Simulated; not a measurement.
These are results of DFT PBE, scalar-relativistic, plane waves, PAW, and for the lanthanide a 4f-in-core norm-conserving potential, in the program, not measurements. All cells share a 630 eV cutoff and Γ-centred k meshes spaced about 0.3 Å⁻¹ or finer (0.25 for metals, 2π included). No spin polarisation.

This relaxed DyAgH2 cell comes from a structure search over trial cells.

```yaml
crystal:
  lattice:
    - [-2.17122, 2.17122, 5.54157]
    - [2.17122, -2.17122, 5.54157]
    - [2.17122, 2.17122, -5.54157]
  atoms:
    - { symbol: Dy, position: [0.00000, 0.00000, 0.00000] }
    - { symbol: Dy, position: [0.75000, 0.25000, 0.50000] }
    - { symbol: Ag, position: [0.50000, 0.50000, 0.00000] }
    - { symbol: Ag, position: [0.25000, 0.75000, 0.50000] }
    - { symbol: H, position: [0.20032, 0.20032, 0.00000] }
    - { symbol: H, position: [0.79968, 0.79968, 0.00000] }
    - { symbol: H, position: [0.54968, 0.04968, 0.50000] }
    - { symbol: H, position: [0.95032, 0.45032, 0.50000] }
```

Task: Is this structure dynamically stable?

Result: As far as tested, yes. The phonons at Γ show no imaginary mode. (Phonon run: 10×10×10 k mesh, Gaussian smearing of 0.10 eV.) After random moves of the atoms it relaxes back. Other q points weren't tested. The optical modes at Γ run from 20 to 1142 cm⁻¹. Dy has 6 H at 2.22–2.24 Å, 4 Ag at 3.07 Å, 4 Ag at 3.52 Å and 4 Dy at 3.52 Å; Ag is surrounded by 4 H at 2.24 Å, 4 Dy at 3.07 Å, 2 H at 3.32 Å, 4 Ag at 3.52 Å and 4 Dy at 3.52 Å; around H lie 3 Dy at 2.22–2.24 Å and 2 Ag at 2.24 Å.

Phonons of metals hang on the k mesh and the smearing.

The lanthanide is trivalent by construction, without f bands, f moments or other valences.

Wall times, where recorded: PBE cell relaxation (8 atoms), 3.2 min on one thread; PBE phonon run, 8.3 min on 3 threads. They ran on Arm Neoverse V2. Launch command of the longer: `dft run input.yaml --threads 3 --pin off --max-ram 8448MiB --backend cpu --events-out ev --progress --plain --runs-dir out`. Each time covers all that its run computed. The hosts were shared, and the program was a development build.
